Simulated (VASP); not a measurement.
MoP: band structure with TB-mBJ

The system is MoP.

```
Mo P
1.0
     0.00000    2.65266    2.65266
     2.65266    0.00000    2.65266
     2.65266    2.65266    0.00000
Mo P
1 1
Cartesian
  2.6527 2.6527 2.6527
  0.0000 0.0000 0.0000
```

The cell was built by a generator and needn't be a form met in nature.

```
Program                : VASP 6.6.1
Task                   : band structure
Functional             : TB-mBJ
Potentials or basis    : VASP PAW PBE potentials, release 64 (Mo_sv, P)
Cutoff                 : 520 eV
k mesh                 : 9 × 9 × 9
Occupations            : fermi-dirac, width 0.05 eV
Spin                   : no spin polarisation
Further INCAR settings : ALGO = Normal; EDIFF = 1e-06; NBANDS = 16
```

```yaml
Band_gap_along_the_path: none (metal or under the smearing width)
```

Levels at the corners of the path, in eV from the Fermi level:
```tsv
point	band 6	band 7	band 8	band 9	band 10	band 11	band 12	band 13
Γ	-1.55	-1.55	-1.55	-1.34	-1.34	-0.42	-0.42	-0.42
X	-4.56	-2.88	-2.04	-2.04	-0.62	0.54	0.54	1.62
X	-4.56	-2.88	-2.04	-2.04	-0.62	0.54	0.54	1.62
W	-4.21	-4.21	-4.21	0.07	0.07	0.54	0.84	1.27
W	-4.21	-4.21	-4.21	0.07	0.07	0.54	0.84	1.27
K	-4.54	-4.42	-3.39	-1.02	0.26	0.81	1.34	1.79
K	-4.54	-4.42	-3.39	-1.02	0.26	0.81	1.34	1.79
Γ	-1.55	-1.55	-1.55	-1.34	-1.34	-0.42	-0.42	-0.42
Γ	-1.55	-1.55	-1.55	-1.34	-1.34	-0.42	-0.42	-0.42
L	-6.26	-4.16	-4.16	0.07	0.07	0.84	3.79	5.09
L	-6.26	-4.16	-4.16	0.07	0.07	0.84	3.79	5.09
U	-4.54	-4.42	-3.39	-1.02	0.26	0.81	1.34	1.79
U	-4.54	-4.42	-3.39	-1.02	0.26	0.81	1.34	1.79
W	-4.21	-4.21	-4.21	0.07	0.07	0.54	0.84	1.27
W	-4.21	-4.21	-4.21	0.07	0.07	0.54	0.84	1.27
L	-6.26	-4.16	-4.16	0.07	0.07	0.84	3.79	5.09
L	-6.26	-4.16	-4.16	0.07	0.07	0.84	3.79	5.09
K	-4.54	-4.42	-3.39	-1.02	0.26	0.81	1.34	1.79
U	-4.54	-4.42	-3.39	-1.02	0.26	0.81	1.34	1.79
X	-4.56	-2.88	-2.04	-2.04	-0.62	0.54	0.54	1.62
```

Wall time 84 s on 1 thread of Intel(R) Xeon(R) Platinum 8488C (Sapphire Rapids) (shared host), peak memory 0.18 GiB.
